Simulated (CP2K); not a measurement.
# ZrAs (P6mm) in CP2K: reference runs

How does ZrAs come out in PBE? The cell is run as given and disturbed.

All numbers are computed with CP2K 2026.2; they aren't measurements. Logs are shortened: lines on timing, memory, paths and dates and some standing lists are left out, and cuts for length are marked.

## 1. The crystal as given

The structure is hexagonal, space group P6mm (No. 183). Conventional cell: a = 2.949 Å, b = 2.949 Å, c = 5.810 Å, α = 90.00°, β = 90.00°, γ = 120.00°. Zr (site symmetry 6mm) is surrounded by 1 As at 2.34 Å. Around As (site symmetry 6mm) lie 1 Zr at 2.34 Å.

The cell was built by a generator and needn't be a form met in nature.

## 2. Single point, PBE

zras_scf.inp

```
&GLOBAL
  PROJECT zras_scf
  RUN_TYPE ENERGY_FORCE
  PRINT_LEVEL LOW
&END GLOBAL
&FORCE_EVAL
  METHOD QS
  STRESS_TENSOR ANALYTICAL
  &DFT
    BASIS_SET_FILE_NAME BASIS_MOLOPT_UZH
    POTENTIAL_FILE_NAME POTENTIAL_UZH
    &MGRID
      CUTOFF 450
      REL_CUTOFF 60
      NGRIDS 4
    &END MGRID
    &QS
      METHOD GPW
      EPS_DEFAULT 1.0E-10
    &END QS
    &KPOINTS
      SCHEME MONKHORST-PACK 10 10 5
      GAMMA_CENTERED T
      SYMMETRY T
      SYMMETRY_BACKEND SPGLIB
    &END KPOINTS
    &SCF
      SCF_GUESS ATOMIC
      EPS_SCF 1.0E-6
      MAX_SCF 100
      ADDED_MOS 13
      CHOLESKY OFF
      EPS_EIGVAL 1.0E-7
      &DIAGONALIZATION ON
        ALGORITHM STANDARD
      &END DIAGONALIZATION
      &MIXING ON
        METHOD BROYDEN_MIXING
        ALPHA 0.4
        BETA 1.5
        NBUFFER 8
      &END MIXING
      &SMEAR ON
        METHOD FERMI_DIRAC
        ELECTRONIC_TEMPERATURE [K] 580.226
      &END SMEAR
    &END SCF
    &XC
      &XC_FUNCTIONAL PBE
      &END XC_FUNCTIONAL
    &END XC
    &PRINT
      &KPOINTS ON
      &END KPOINTS
      &MULLIKEN ON
      &END MULLIKEN
      &MO ON
        ENERGIES T
        OCCUPATION_NUMBERS T
        &EACH
          QS_SCF 0
        &END EACH
        ADD_LAST NUMERIC
      &END MO
      &LOWDIN ON
      &END LOWDIN
      &HIRSHFELD ON
        SHAPE_FUNCTION DENSITY
      &END HIRSHFELD
    &END PRINT
  &END DFT
  &SUBSYS
    &CELL
      ABC 2.9485508000 2.9485508025 5.8100822700
      ALPHA_BETA_GAMMA 90.0000000000 90.0000000000 119.9999999723
      PERIODIC XYZ
    &END CELL
    &COORD
      SCALED
      Zr  0.0000000000 0.0000000000 0.3886288900
      As  0.0000000000 0.0000000000 0.9860846100
    &END COORD
    &KIND Zr
      BASIS_SET TZVP-MOLOPT-PBE-GTH-q12
      POTENTIAL GTH-PBE-q12
    &END KIND
    &KIND As
      BASIS_SET TZVP-MOLOPT-PBE-GTH-q5
      POTENTIAL GTH-PBE-q5
    &END KIND
    &PRINT
      &ATOMIC_COORDINATES ON
      &END ATOMIC_COORDINATES
      &CELL ON
      &END CELL
      &SYMMETRY ON
      &END SYMMETRY
    &END PRINT
  &END SUBSYS
  &PRINT
    &FORCES ON
    &END FORCES
    &STRESS_TENSOR ON
    &END STRESS_TENSOR
  &END PRINT
&END FORCE_EVAL
```

Potentials or basis: POTENTIAL_UZH Zr GTH-PBE-q12, As GTH-PBE-q5; TZVP-MOLOPT-PBE-GTH basis.

Started as:

```console
$ OMP_NUM_THREADS=1 cp2k.psmp -i zras_scf.inp -o zras_scf.out
```

zras_scf.out:

```text

 CP2K| version string:                                       CP2K version 2026.2
 CP2K| Input file name                                              zras_scf.inp

 GLOBAL| Force Environment number                                              1
 GLOBAL| Basis set file name                                    BASIS_MOLOPT_UZH
 GLOBAL| Potential file name                                       POTENTIAL_UZH
 GLOBAL| MM Potential file name                                     MM_POTENTIAL
 GLOBAL| Coordinate file name                                      __STD_INPUT__
 GLOBAL| Method name                                                        CP2K
 GLOBAL| Project name                                                   zras_scf
 GLOBAL| Run type                                                   ENERGY_FORCE
 GLOBAL| FFT library                                                       FFTW3
[... 8 lines left out ...]
 GLOBAL| CPU model name                                                  UNKNOWN

 CELL| Volume [angstrom^3]:                                            43.745173
 CELL| Vector a [angstrom]:       2.949     0.000     0.000   |a| =     2.948551
 CELL| Vector b [angstrom]:      -1.474     2.554     0.000   |b| =     2.948551
 CELL| Vector c [angstrom]:       0.000     0.000     5.810   |c| =     5.810082
 CELL| Angle (b,c), alpha [degree]:                                    90.000000
 CELL| Angle (a,c), beta  [degree]:                                    90.000000
 CELL| Angle (a,b), gamma [degree]:                                   120.000000
 CELL| Numerically orthorhombic:                                              NO
 CELL| Periodicity                                                           XYZ

 CELL_REF| Volume [angstrom^3]:                                        43.745173
 CELL_REF| Vector a [angstrom     2.949     0.000     0.000   |a| =     2.948551
 CELL_REF| Vector b [angstrom    -1.474     2.554     0.000   |b| =     2.948551
 CELL_REF| Vector c [angstrom     0.000     0.000     5.810   |c| =     5.810082
 CELL_REF| Angle (b,c), alpha [degree]:                                90.000000
 CELL_REF| Angle (a,c), beta  [degree]:                                90.000000
 CELL_REF| Angle (a,b), gamma [degree]:                               120.000000
 CELL_REF| Numerically orthorhombic:                                          NO
 CELL_REF| Periodicity                                                       XYZ
[... 10 lines left out ...]

  Total number of            - Atomic kinds:                                   2
                             - Atoms:                                          2
                             - Shell sets:                                     2
                             - Shells:                                        18
                             - Primitive Cartesian functions:                 11
                             - Cartesian basis functions:                     59
                             - Spherical basis functions:                     52

  Maximum angular momentum of- Orbital basis functions:                        3
                             - Local part of the GTH pseudopotential:          2
                             - Non-local part of the GTH pseudopotential:      4

 MODULE QUICKSTEP: ATOMIC COORDINATES IN ANGSTROM

   Atom Kind Element         X             Y             Z       Z(eff)     Mass
      1    1 Zr   40      0.000000      0.000000      2.257966  12.0000  91.2240
      2    2 As   33      0.000000      0.000000      5.729233   5.0000  74.9216

 Crystal Symmetry Information
       International Symbol:                                                P6mm
       Point Group Symbol:                                                   6mm
       Schoenflies Symbol:                                                 C6v^1
       Number of Symmetry Operations:                                         12

 SCF PARAMETERS         Density guess:                                    ATOMIC
[... 9 lines left out ...]
                        --------------------------------------------------------
                        level_shift [a.u.]:                             0.000000
                        added MOs                                        13    0
                        --------------------------------------------------------
                        Mixing method:                            BROYDEN_MIXING
                                                charge density mixing in g-space
                        --------------------------------------------------------
                        Smear method:                                FERMI_DIRAC
                        Electronic temperature [K]:                        580.2
                        Electronic temperature [a.u.]:                  1.84E-03
                        Accuracy threshold:                             1.00E-10
                        --------------------------------------------------------
                        No outer SCF

[... 14 lines left out ...]
 BRILLOUIN|     2           0.02400       -0.40000       -0.40000       -0.20000
 BRILLOUIN|     3           0.01200       -0.40000       -0.40000        0.00000
 BRILLOUIN|     4           0.02400       -0.40000       -0.30000       -0.40000
 BRILLOUIN|     5           0.02400       -0.40000       -0.30000       -0.20000
 BRILLOUIN|     6           0.01200       -0.40000       -0.30000        0.00000
[... 32 lines left out ...]
 BRILLOUIN|    39           0.00200        0.00000        0.00000        0.00000
 BRILLOUIN|    40           0.01200        0.00000        0.50000       -0.40000
 [... further k-points ...]
 *******************************************************************************

 Extrapolation method: initial_guess

 Number of electrons:                                                         17
 Number of occupied orbitals:                                                  9
 Number of molecular orbitals:                                                22

 Number of orbital functions:                                                 52
 Number of independent orbital functions:                                     52

 SCF WAVEFUNCTION OPTIMIZATION

  Step     Update method      Time    Convergence         Total energy    Change
  ------------------------------------------------------------------------------
     1 NoMix/Diag. 0.40E+00    3.8     1.09397516       -53.4542886856 -5.35E+01
     2 Broy./Diag. 0.40E+00    3.9     0.14510694       -52.6636777349  7.91E-01
     3 Broy./Diag. 0.40E+00    3.9     0.25084675       -52.7173417271 -5.37E-02
     4 Broy./Diag. 0.40E+00    3.9     0.03693171       -52.9345412882 -2.17E-01
     5 Broy./Diag. 0.40E+00    4.0     0.01997548       -52.8503587230  8.42E-02
     6 Broy./Diag. 0.40E+00    4.0     0.00485766       -52.8770465806 -2.67E-02
     7 Broy./Diag. 0.40E+00    4.0     0.00180936       -52.8951356084 -1.81E-02
     8 Broy./Diag. 0.40E+00    4.0     0.00117705       -52.8987327821 -3.60E-03
     9 Broy./Diag. 0.40E+00    4.0     0.00018915       -52.8984148871  3.18E-04
    10 Broy./Diag. 0.40E+00    4.0     0.00014796       -52.8979769381  4.38E-04
    11 Broy./Diag. 0.40E+00    3.9     0.00002548       -52.8980036706 -2.67E-05
    12 Broy./Diag. 0.40E+00    3.9     0.00002238       -52.8979886605  1.50E-05
    13 Broy./Diag. 0.40E+00    3.9     0.00000098       -52.8979864749  2.19E-06

  *** SCF run converged in    13 steps ***

  Electronic density on regular grids:        -17.0000000017       -0.0000000017
  Core density on regular grids:               16.9999999979       -0.0000000021
  Total charge density on r-space grids:       -0.0000000038
  Total charge density g-space grids:          -0.0000000038

  Overlap energy of the core charge distribution:               0.00000000522854
  Self energy of the core charge distribution:                -98.71742050276610
  Core Hamiltonian energy:                                     22.36249651281191
  Hartree energy:                                              31.02594357200807
  Exchange-correlation energy:                                 -7.56803859724256
  Electronic entropic energy:                                  -0.00096746588153
  Fermi energy:                                                 0.32763010993156

  Total energy:                                               -52.89798647488831
  Total energy (extrapolated to T->0):                        -52.89750274194755

 MO| EIGENVALUES AND OCCUPATION NUMBERS FOR K POINT 1
 MO|
 MO|  Index      Eigenvalue [a.u.]        Eigenvalue [eV]             Occupation
 MO|      1              -1.446189             -39.352798               2.000000
 MO|      2              -0.671614             -18.275552               2.000000
 MO|      3              -0.650019             -17.687923               2.000000
 MO|      4              -0.646625             -17.595572               2.000000
 MO|      5              -0.009263              -0.252065               2.000000
 MO|      6               0.131218               3.570635               2.000000
[... 378 lines left out ...]
 MO|     21               1.011996              27.537799               0.000000
 MO|     22               1.031664              28.073006               0.000000
 MO| Sum:                                                              16.285414
 MO| E(Fermi):            0.327630 a.u.          8.915269 eV

 [... the levels of further k-points ...]

 !-----------------------------------------------------------------------------!
                     Mulliken Population Analysis

 #  Atom  Element  Kind  Atomic population                           Net charge
       1     Zr       1         11.902525                              0.097475
       2     As       2          5.097475                             -0.097475
 # Total charge                             17.000000                 -0.000000

 !-----------------------------------------------------------------------------!

 !-----------------------------------------------------------------------------!
                           Hirshfeld Charges

  #Atom  Element  Kind  Ref Charge     Population                    Net charge
      1       Zr     1      12.000         12.022                        -0.022
      2       As     2       5.000          4.978                         0.022

  Total Charge                                                            0.000
 !-----------------------------------------------------------------------------!

 LOWDIN POPULATION ANALYSIS

 #  Atom  Element  Kind  Atomic population                           Net charge
       1     Zr       1         12.555817                             -0.555817
       2     As       2          4.444183                              0.555817
 # Total charge                             17.000000                  0.000000

 ENERGY| Total FORCE_EVAL ( QS ) energy [hartree]            -52.897979814619312

 FORCES| Atomic forces [hartree/bohr]
 FORCES|   Atom     x               y               z               |f|
 FORCES|      1  3.11876152E-16 -1.34657926E-14  9.92919891E-02   9.92919891E-02
 FORCES|      2  2.15374347E-15 -3.92014687E-15 -9.92958158E-02   9.92958158E-02
 FORCES| Sum     2.46561962E-15 -1.73859395E-14 -3.82671075E-06
 FORCES| Total atomic force                                       3.82671075E-06

 STRESS| Analytical stress tensor [bar]
 STRESS|                        x                   y                   z
 STRESS|      x        1.04315873119E+05   6.37105799587E-03   5.77841193734E-10
 STRESS|      y        6.37105799587E-03   1.04315560159E+05   9.54152971974E-10
 STRESS|      z        5.77841193734E-10   9.54152971974E-10   2.99641716211E+05
 STRESS| 1/3 Trace                                             1.69424383163E+05
 STRESS| Determinant                                           3.26063186003E+15

 STRESS| Eigenvectors and eigenvalues of the analytical stress tensor [bar]
 STRESS|                        1                   2                   3
 STRESS| Eigenvalues   1.04315560029E+05   1.04315873248E+05   2.99641716211E+05
 STRESS|      x          -0.020344789915      0.999793023342      0.000000000000
 STRESS|      y           0.999793023342      0.020344789915      0.000000000000
 STRESS|      z          -0.000000000000     -0.000000000000      1.000000000000
```

Wall time 63 s (1 thread of Arm Neoverse V1, shared host); peak memory 0.31 GiB.

Results:

```
Free energy            : -1439.4272 eV
Pressure               : 16.9 GPa
Largest force          : 5.106 eV/Å
Band gap on the k mesh : none (metal or under the smearing width)
Mulliken charges       : Zr +0.10; As -0.10 e
Hirshfeld charges      : Zr -0.02; As +0.02 e
```

Forces on the atoms (eV/Å):
```
Zr   0.000  0.000  5.106
As   0.000  0.000 -5.106
```

Stress tensor (GPa, compression positive):
```
10.43  0.00  0.00
 0.00 10.43  0.00
 0.00  0.00 29.96
```

Levels at points of the mesh, in eV from the Fermi level:
```
           k point  band 6  band 7  band 8  band 9  band 10  band 11  band 12  band 13
(0.00, 0.00, 0.00)   -3.92   -3.51    0.44    1.32     1.32     3.58     3.58     6.37
(0.00, 0.50, 0.00)   -5.81   -2.67   -1.35   -0.60     1.49     3.51     4.22     4.40
```

Caveat: Mulliken charges move with the basis; so large a pressure means that the cell lies far from this level's equilibrium, or that cutoff or potentials fall short; this functional lacks dispersion, which binds the layers, so the pressure and a relaxed spacing across them are unreliable; the basis of atomic orbitals isn't converged, which shifts pressures, moduli and gaps; forces of over 1 eV/Å show positions far from the minimum, so gaps and moduli don't describe the material at rest.

## 3. Single point, PBE (atoms moved at random, drawn with an rms of 0.05 Å)

zras_scf.inp: that of step 2 with these lines changed.

```diff
@@ -44,3 +44,3 @@
         METHOD FERMI_DIRAC
-        ELECTRONIC_TEMPERATURE [K] 580.226
+        ELECTRONIC_TEMPERATURE 580.23
       &END SMEAR
@@ -48,3 +48,7 @@
     &XC
-      &XC_FUNCTIONAL PBE
+      &XC_FUNCTIONAL
+        &GGA_X_PBE
+        &END GGA_X_PBE
+        &GGA_C_PBE
+        &END GGA_C_PBE
       &END XC_FUNCTIONAL
@@ -73,4 +77,5 @@
     &CELL
-      ABC 2.9485508000 2.9485508025 5.8100822700
-      ALPHA_BETA_GAMMA 90.0000000000 90.0000000000 119.9999999723
+      A 2.9485508000 0.0000000000 0.0000000000
+      B -1.4742754000 2.5535199000 0.0000000000
+      C 0.0000000000 0.0000000000 5.8100822700
       PERIODIC XYZ
@@ -79,4 +84,4 @@
       SCALED
-      Zr  0.0000000000 0.0000000000 0.3886288900
-      As  0.0000000000 0.0000000000 0.9860846100
+      Zr  -0.0023420000 0.0085830000 0.3863860000
+      As  -0.0033960000 -0.0090640000 0.9740970000
     &END COORD
@@ -95,4 +100,2 @@
       &END CELL
-      &SYMMETRY ON
-      &END SYMMETRY
     &END PRINT
```

Potentials or basis: POTENTIAL_UZH Zr GTH-PBE-q12, As GTH-PBE-q5; TZVP-MOLOPT-PBE-GTH basis.

Started as:

```console
$ OMP_NUM_THREADS=1 cp2k.psmp -i zras_scf.inp -o zras_scf.out
```

Wall time 93 s (1 thread of Arm Neoverse V1, shared host); peak memory 0.35 GiB.

The run converged. Its results:

| Quantity | Value |
| --- | --- |
| Free energy | -1439.6884 eV |
| Pressure | 13.6 GPa |
| Largest force | 4.014 eV/Å |
| Band gap on the k mesh | none (metal or under the smearing width) |
| Mulliken charges | Zr +0.10; As -0.10 e |
| Hirshfeld charges | Zr -0.02; As +0.02 e |

Forces on the atoms (eV/Å):
```
Zr  -0.063  0.124  4.012
As   0.063 -0.124 -4.012
```

Stress tensor (GPa, compression positive):
```
10.00 -0.01 -0.62
-0.01 10.01  1.22
-0.62  1.22 20.80
```

Levels at points of the mesh, in eV from the Fermi level:
```tsv
k point	band 7	band 8	band 9	band 10	band 11	band 12
(0.00, 0.00, 0.00)	-3.55	0.52	1.32	1.32	3.76	3.76
(0.00, 0.50, 0.00)	-2.67	-1.44	-0.56	1.67	3.43	4.09
(0.50, 0.00, 0.00)	-2.67	-1.42	-0.59	1.68	3.43	4.09
(0.50, 0.50, 0.00)	-2.67	-1.44	-0.57	1.67	3.43	4.09
```

Caveat: Mulliken charges move with the basis; the basis of atomic orbitals isn't converged, which shifts pressures, moduli and gaps.
